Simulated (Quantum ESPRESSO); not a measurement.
# 2H-MoTe2, 1 layer, rectangular cell, stepped through strain along the second axis, part 2 of 7

Aim: how the results for 2H-MoTe2, 1 layer, rectangular cell change with strain along the second axis.

Quantum ESPRESSO 7.5; plane-wave DFT, PBE, GBRV ultrasoft pseudopotentials.

So far. Step 2 (Variable-cell relaxation of the reference):  The last row is no step: it is a fresh SCF in the final cell with a new plane-wave basis, -0 meV from the row before.

## 3. Relaxation with pw.x, -4 %

The input, m0.relax.in:

```
&control
  prefix = 'm0.relax'
  outdir = './out'
  pseudo_dir = './pseudo'
  nstep = 40
  forc_conv_thr = 0.0003
  calculation = 'relax'
  tstress = .true.
/
&system
  ibrav = 0
  nat = 6
  ntyp = 2
  ecutwfc = 50
  ecutrho = 250
  occupations = 'smearing'
  smearing = 'fd'
  degauss = 0.002
/
&electrons
  conv_thr = 1e-09
  mixing_beta = 0.4
  electron_maxstep = 120
  mixing_mode = 'plain'
/
&ions
/
ATOMIC_SPECIES
  Te  127.6000  te_pbe_v1.uspp.F.UPF
  Mo  95.9500  mo_pbe_v1.uspp.F.UPF
CELL_PARAMETERS angstrom
  3.56643587700000 0.00000000000000 0.00000000000000
  0.00000000000000 5.93034234816000 0.00000000000000
  0.00000000000000 0.00000000000000 18.77410263100000
ATOMIC_POSITIONS crystal
  Te  0.999999999900 0.333331799500 0.403502200200
  Te  0.500000000000 0.833331937800 0.403502216500
  Mo  0.000000000000 0.000002960500 0.500000000000
  Mo  0.500000000000 0.500002898100 0.500000000000
  Te  0.999999999900 0.333331799500 0.596497799800
  Te  0.500000000000 0.833331937800 0.596497783500
K_POINTS automatic
  8 6 1 0 0 0
```

Started as:

```
OMP_NUM_THREADS=1 mpirun -n 4 pw.x -nk 2 -in m0.relax.in > m0.relax.out
```

What it wrote:

```text
[banner, memory and clock lines left out]
Program PWSCF v.7.5 starts
[citation notice left out]

[...]
Message from routine setup:
[...]
bravais-lattice index     =            0
     lattice parameter (alat)  =       6.7396  a.u.
     unit-cell volume          =    2679.6000 (a.u.)^3
     number of atoms/cell      =            6
     number of atomic types    =            2
     number of electrons       =        52.00
     number of Kohn-Sham states=           31
     kinetic-energy cutoff     =      50.0000  Ry
     charge density cutoff     =     250.0000  Ry
     scf convergence threshold =      1.0E-09
     mixing beta               =       0.4000
     number of iterations used =            8  plain     mixing
     energy convergence thresh.=      1.0E-04
     force convergence thresh. =      3.0E-04
     Exchange-correlation= SLA  PW   PBE  PBE
                           (   1   4   3   4   0   0   0)
     nstep                     =           40

[...]
PseudoPot. # 1 for Te read from file:
     ./pseudo/te_pbe_v1.uspp.F.UPF
     Pseudo is Ultrasoft + core correction, Zval =  6.0
     Generated by new atomic code, or converted to UPF format
     Using radial grid of  891 points,  5 beta functions with:
                l(1) =   0
                l(2) =   0
                l(3) =   1
                l(4) =   1
                l(5) =   2
     Q(r) pseudized with  6 coefficients,  rinner =    1.800   1.800   1.800
                                                       1.800   1.800

     PseudoPot. # 2 for Mo read from file:
     ./pseudo/mo_pbe_v1.uspp.F.UPF
     Pseudo is Ultrasoft + core correction, Zval = 14.0
     Generated by new atomic code, or converted to UPF format
     Using radial grid of  889 points,  6 beta functions with:
                l(1) =   0
                l(2) =   0
                l(3) =   1
                l(4) =   1
                l(5) =   2
                l(6) =   2
     Q(r) pseudized with  6 coefficients,  rinner =    1.000   1.000   1.000
                                                       1.000   1.000

     atomic species   valence    mass     pseudopotential
     Te                6.00   127.60000     Te( 1.00)
     Mo               14.00    95.95000     Mo( 1.00)

      4 Sym. Ops. (no inversion) found

[...]
number of k points=    20  Fermi-Dirac smearing, width (Ry)=  0.0020
[...]
Dense  grid:   178655 G-vectors     FFT dimensions: (  36,  60, 180)

     Smooth grid:   127955 G-vectors     FFT dimensions: (  32,  54, 160)

     Initial potential from superposition of free atoms

     starting charge      51.9970, renormalised to      52.0000

     negative rho (up, down):  4.311E-03 0.000E+00
     Starting wfcs are   42 randomized atomic wfcs

     per-process dynamical memory:   107.3 Mb

     Self-consistent Calculation

     iteration #  1     ecut=    50.00 Ry     beta= 0.40
     Davidson diagonalization with overlap
     ethr =  1.00E-02,  avg # of iterations =  2.0

     negative rho (up, down):  4.499E-03 0.000E+00

     total energy              =    -384.17476618 Ry
     estimated scf accuracy    <       1.26624399 Ry

     iteration #  2     ecut=    50.00 Ry     beta= 0.40
[...]
negative rho (up, down):  4.025E-03 0.000E+00

[...]
total energy              =    -384.25732503 Ry
     estimated scf accuracy    <       5.31096286 Ry

     iteration #  3     ecut=    50.00 Ry     beta= 0.40
[...]
negative rho (up, down):  4.059E-03 0.000E+00

[...]
total energy              =    -384.76025667 Ry
     estimated scf accuracy    <       0.07454336 Ry

     iteration #  4     ecut=    50.00 Ry     beta= 0.40
[...]
negative rho (up, down):  4.330E-03 0.000E+00

[...]
total energy              =    -384.76930354 Ry
     estimated scf accuracy    <       0.02557148 Ry

     iteration #  5     ecut=    50.00 Ry     beta= 0.40
[...]
negative rho (up, down):  4.392E-03 0.000E+00

[...]
total energy              =    -384.76718678 Ry
     estimated scf accuracy    <       0.07286767 Ry

     iteration #  6     ecut=    50.00 Ry     beta= 0.40
[...]
negative rho (up, down):  4.406E-03 0.000E+00

[...]
total energy              =    -384.76846120 Ry
     estimated scf accuracy    <       0.01795556 Ry

[...]
iteration # 18     ecut=    50.00 Ry     beta= 0.40
[...]
negative rho (up, down):  4.340E-03 0.000E+00

[...]
total energy              =    -384.76930134 Ry
     estimated scf accuracy    <       0.00000005 Ry

     iteration # 19     ecut=    50.00 Ry     beta= 0.40
[...]
negative rho (up, down):  4.340E-03 0.000E+00

[...]
total energy              =    -384.76930133 Ry
     estimated scf accuracy    <       0.00000005 Ry

     iteration # 20     ecut=    50.00 Ry     beta= 0.40
[...]
negative rho (up, down):  4.340E-03 0.000E+00

[...]
total energy              =    -384.76930133 Ry
     estimated scf accuracy    <          5.7E-09 Ry

     iteration # 21     ecut=    50.00 Ry     beta= 0.40
[...]
negative rho (up, down):  4.340E-03 0.000E+00

[...]
End of self-consistent calculation

          k = 0.0000 0.0000 0.0000 ( 16081 PWs)   bands (ev):

   -59.9308 -59.9186 -34.1146 -34.0836 -34.0817 -34.0187 -33.9790 -33.9326
   -12.0383 -11.1018  -9.7902  -9.5374  -4.7978  -4.3710  -3.9877  -2.6046
    -1.7935  -1.1591  -1.0520  -0.9111  -0.6709  -0.1378   0.0024   0.0549
     0.1755   0.2214   2.2922   2.5868   3.7806   4.0337   4.0850

          k = 0.0000 0.1002 0.0000 ( 16025 PWs)   bands (ev):

   -59.9300 -59.9194 -34.1124 -34.0839 -34.0736 -34.0161 -33.9816 -33.9429
   -11.9326 -11.0259 -10.0279  -9.6915  -4.4673  -4.2563  -3.7040  -2.6231
    -1.7106  -1.3039  -0.9669  -0.9183  -0.8778  -0.2956  -0.0927   0.0584
     0.1542   0.1837   2.3097   2.4353   3.6882   3.8054   3.8437

[...]
the Fermi energy is     1.3308 ev

!    total energy              =    -384.76930133 Ry
     estimated scf accuracy    <          8.5E-11 Ry
     smearing contrib. (-TS)   =      -0.00000000 Ry
     internal energy E=F+TS    =    -384.76930133 Ry

     The total energy is F=E-TS. E is the sum of the following terms:
     one-electron contribution =   -1589.79635254 Ry
     hartree contribution      =     798.45490368 Ry
     xc contribution           =     -96.73023847 Ry
     ewald contribution        =     503.30238599 Ry

     convergence has been achieved in  21 iterations

     negative rho (up, down):  4.340E-03 0.000E+00

     Forces acting on atoms (cartesian axes, Ry/au):

     atom    1 type  1   force =     0.00000000    0.00660220   -0.01524188
     atom    2 type  1   force =     0.00000000    0.00660166   -0.01524184
     atom    3 type  2   force =     0.00000000   -0.01320388    0.00000000
     atom    4 type  2   force =     0.00000000   -0.01320384    0.00000000
     atom    5 type  1   force =     0.00000000    0.00660220    0.01524188
     atom    6 type  1   force =     0.00000000    0.00660166    0.01524184

     Total force =     0.038109     Total SCF correction =     0.000024

     Computing stress (Cartesian axis) and pressure

     negative rho (up, down):  4.340E-03 0.000E+00
          total   stress  (Ry/bohr**3)                   (kbar)     P=       15.05
   0.00005412   0.00000000   0.00000000            7.96        0.00        0.00
   0.00000000   0.00017528   0.00000000            0.00       25.78        0.00
   0.00000000   0.00000000   0.00007762            0.00        0.00       11.42

     BFGS Geometry Optimization
     Energy error            =      1.5E-03 Ry
     Gradient error          =      1.5E-02 Ry/Bohr

     number of scf cycles    =   1
     number of bfgs steps    =   0

     energy             new  =    -384.7693013322 Ry

     new trust radius        =       0.0166103557 bohr
     new conv_thr            =       0.0000000010 Ry

ATOMIC_POSITIONS (crystal)
Te               0.9999999999        0.3339209279        0.4030725842
Te               0.5000000000        0.8339210181        0.4030726016
Mo               0.0000000000       -0.0011752501        0.5000000000
Mo               0.5000000000        0.4988246913        0.5000000000
Te               0.9999999999        0.3339209279        0.5969274158
Te               0.5000000000        0.8339210181        0.5969273984

[...]
NEW-OLD atomic charge density approx. for the potential

     negative rho (up, down):  4.328E-03 0.000E+00

     per-process dynamical memory:   137.0 Mb

[...]
!    total energy              =    -384.77047792 Ry
[...]
Total force =     0.023973     Total SCF correction =     0.000056
[...]
number of bfgs steps    =   1
[...]
energy             new  =    -384.7704779243 Ry
[...]
new trust radius        =       0.0182713913 bohr
[...]
!    total energy              =    -384.77116207 Ry
[...]
Total force =     0.010988     Total SCF correction =     0.000010
[...]
number of bfgs steps    =   2
[...]
energy             new  =    -384.7711620677 Ry
[...]
new trust radius        =       0.0157685288 bohr
[...]
!    total energy              =    -384.77135518 Ry
[...]
Total force =     0.003513     Total SCF correction =     0.000008
[...]
number of bfgs steps    =   3
[...]
energy             new  =    -384.7713551807 Ry
[...]
new trust radius        =       0.0024117721 bohr
[...]
!    total energy              =    -384.77136649 Ry
[...]
Total force =     0.002215     Total SCF correction =     0.000005
[...]
number of bfgs steps    =   4
[...]
energy             new  =    -384.7713664914 Ry
[...]
new trust radius        =       0.0023975999 bohr
[...]
Self-consistent Calculation

     iteration #  1     ecut=    50.00 Ry     beta= 0.40
     Davidson diagonalization with overlap
     ethr =  1.00E-06,  avg # of iterations =  3.1

     Threshold (ethr) on eigenvalues was too large:
     Diagonalizing with lowered threshold

     Davidson diagonalization with overlap
     ethr =  2.38E-09,  avg # of iterations =  5.8

     negative rho (up, down):  4.310E-03 0.000E+00

     total energy              =    -384.77137222 Ry
     estimated scf accuracy    <       0.00000121 Ry

[...]
iteration # 11     ecut=    50.00 Ry     beta= 0.40
[...]
negative rho (up, down):  4.311E-03 0.000E+00

[...]
End of self-consistent calculation

          k = 0.0000 0.0000 0.0000 ( 16081 PWs)   bands (ev):

   -59.9233 -59.9114 -34.1018 -34.0706 -34.0561 -34.0019 -33.9628 -33.9088
   -11.9579 -11.0888  -9.7174  -9.4747  -4.7155  -4.3011  -3.9722  -2.5444
    -1.7079  -1.2059  -0.9050  -0.9024  -0.5534  -0.0963   0.1073   0.1500
     0.1519   0.2884   2.3500   2.5877   3.8548   3.9257   4.0171

          k = 0.0000 0.1002 0.0000 ( 16025 PWs)   bands (ev):

   -59.9225 -59.9122 -34.0997 -34.0727 -34.0463 -33.9993 -33.9654 -33.9187
   -11.8529 -11.0111  -9.9552  -9.6355  -4.3779  -4.1860  -3.6763  -2.5697
    -1.6262  -1.3151  -0.8770  -0.8214  -0.8016  -0.2472  -0.0336   0.1648
     0.1665   0.2339   2.3525   2.4195   3.6291   3.7842   3.7893

[...]
the Fermi energy is     1.3767 ev

!    total energy              =    -384.77137254 Ry
     estimated scf accuracy    <          5.0E-12 Ry
     smearing contrib. (-TS)   =      -0.00000000 Ry
     internal energy E=F+TS    =    -384.77137254 Ry

     The total energy is F=E-TS. E is the sum of the following terms:
     one-electron contribution =   -1578.23546340 Ry
     hartree contribution      =     792.71004212 Ry
     xc contribution           =     -96.65334748 Ry
     ewald contribution        =     497.40739622 Ry

     convergence has been achieved in  11 iterations

     negative rho (up, down):  4.311E-03 0.000E+00

     Forces acting on atoms (cartesian axes, Ry/au):

     atom    1 type  1   force =     0.00000000   -0.00009503    0.00006655
     atom    2 type  1   force =     0.00000000   -0.00009468    0.00006682
     atom    3 type  2   force =     0.00000000    0.00018949    0.00000000
     atom    4 type  2   force =     0.00000000    0.00018993    0.00000000
     atom    5 type  1   force =     0.00000000   -0.00009503   -0.00006655
     atom    6 type  1   force =     0.00000000   -0.00009468   -0.00006682

     Total force =     0.000355     Total SCF correction =     0.000004

     Computing stress (Cartesian axis) and pressure

     negative rho (up, down):  4.311E-03 0.000E+00
          total   stress  (Ry/bohr**3)                   (kbar)     P=        8.22
   0.00003273   0.00000000   0.00000000            4.82        0.00        0.00
   0.00000000   0.00013553   0.00000000            0.00       19.94        0.00
   0.00000000   0.00000000  -0.00000067            0.00        0.00       -0.10

     Energy error            =      6.0E-06 Ry
     Gradient error          =      1.9E-04 Ry/Bohr

     bfgs converged in   6 scf cycles and   5 bfgs steps
     (criteria: energy <  1.0E-04 Ry, force <  3.0E-04 Ry/Bohr)

     End of BFGS Geometry Optimization

     Final energy             =    -384.7713725358 Ry

     File ./out/m0.relax.bfgs deleted, as requested
Begin final coordinates

ATOMIC_POSITIONS (crystal)
Te               0.9999999999        0.3345410321        0.4020328071
Te               0.5000000000        0.8345409840        0.4020328129
Mo               0.0000000000       -0.0024152773        0.5000000000
Mo               0.5000000000        0.4975845783        0.5000000000
Te               0.9999999999        0.3345410321        0.5979671929
Te               0.5000000000        0.8345409840        0.5979671871
End final coordinates

[...]
```

Elapsed: 6 min, on 4 MPI ranks of Arm Neoverse V2, shared host; peak memory 1.1 GiB.

Step by step:

| step | energy less that of the first step (eV) | largest force (eV/Å) |
| --- | --- | --- |
| 1 | 0.0000 | 0.4271 |
| 2 | -0.0160 | 0.2834 |
| 3 | -0.0253 | 0.1393 |
| 4 | -0.0279 | 0.0427 |
| 5 | -0.0281 | 0.0309 |
| 6 | -0.0282 | 0.0049 |

The atoms that moved most (Å):

| atom | dx | dy | dz | length |
| --- | --- | --- | --- | --- |
| Te1 | 0.000 | 0.007 | -0.028 | 0.029 |
| Te5 | 0.000 | 0.007 | 0.028 | 0.029 |
| Te2 | 0.000 | 0.007 | -0.028 | 0.029 |
| Te6 | 0.000 | 0.007 | 0.028 | 0.029 |
| Mo4 | 0.000 | -0.014 | 0.000 | 0.014 |
| Mo3 | 0.000 | -0.014 | 0.000 | 0.014 |

The relaxed structure:

```xyz
6
Lattice="3.5664 0.0000 0.0000 0.0000 5.9303 0.0000 0.0000 0.0000 18.7741" Properties=species:S:1:pos:R:3
Te    3.5664    1.9839    7.5478
Te    1.7832    4.9491    7.5478
Mo    0.0000   -0.0143    9.3871
Mo    1.7832    2.9508    9.3871
Te    3.5664    1.9839   11.2263
Te    1.7832    4.9491   11.2263
```

The relaxation lowers the energy by 5 meV an atom.

Read from the output:

* free energy: -5235.0812 eV
* Fermi energy: 1.377 eV

[end of part 2 of 7]

[Logs are printed without paths, hosts, clocks, repeated set-up lines and the standing remarks that a program may print on its own settings, such as how far it seeks lower states.]

[Hosts, paths, dates, database ids (printed as entryN), source tags and the programs' standing remarks are cut or masked in the printed files.]

[Maps of the electrostatic potential energy from the unnamed code leave out the sawtooth potential of an applied field or a dipole correction, so their vacuum need not be flat; planar profiles and work functions include it.]
